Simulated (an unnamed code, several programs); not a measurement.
AgTlS2, ordered on the wurtzite lattice (P3m1) with 8 atoms a cell, relaxed with r2SCAN in the unnamed code (plane waves, PAW): the symmetry is P3m1 (No. 156, trigonal); a = 4.205 Å, c = 13.736 Å in the conventional setting, 26.29 Å³ an atom. Around Ag lie 4 S at 2.46–2.56 Å; around Tl lie 4 S at 2.64–2.79 Å; around Ag lie 4 S at 2.44–2.68 Å; around Tl lie 4 S at 2.46–2.72 Å; around S lie 4 Ag at 2.44–2.46 Å; around S lie 4 Tl at 2.72–2.79 Å; around S lie 3 Tl at 2.64 Å and 1 Ag at 2.68 Å; around S lie 1 Tl at 2.46 Å and 3 Ag at 2.56 Å. The cell was then scaled with its shape and fractional coordinates held, which makes it stiffer than a relaxed compression. These are computed values for a spin-unpolarised cell that may be hypothetical; none is a measurement.

```
V (Å³/atom)  E (meV/atom)
     24.709         17.13
     26.286          0.00
     27.075          3.64
     27.863         13.69
```

Task: Pass a cubic E = c₀ + c₁u + c₂u² + c₃u³, with u = V − 26.483 Å³, through these points.

Result: c₀ = 0.24, c₁ = +2.387, c₂ = 5.938, c₃ = -0.4372 (meV and Å³).

Task: Where is the minimum, and what bulk modulus follows?

Result: dE/du = 0 at u = -0.197, so V₀ = 26.29 Å³. B = V₀ d²E/dV² = 26.29 × (2c₂ + 6c₃u) = 26.29 × 12.392 = 326 meV/Å³, and 1 meV/Å³ is 0.16022 GPa: 52 GPa. A third-order Birch-Murnaghan fit to all five points gives 26.28 Å³ and 52 GPa.

Task: Predict the energy and the pressure at the withheld volume, 25.498 Å³.

Result: With u = -0.985: E ≈ 4.07 meV and P = −dE/dV ≈ +1.70 GPa. The run gives 4.00 meV and, from its stress, +1.69 GPa.

Time and hardware: 5 of the runs behind this (r2SCAN single point; inputs of 8 atoms) took 15 to 18 s of wall time each (median 16 s), on 2 threads of Arm Neoverse V1. Launch command: `dft run input.yaml --threads 2 --pin off --max-ram 3686MiB --backend cpu --events-out ev --progress --plain --runs-dir out`. The hosts were shared, and the unnamed code was a development build.
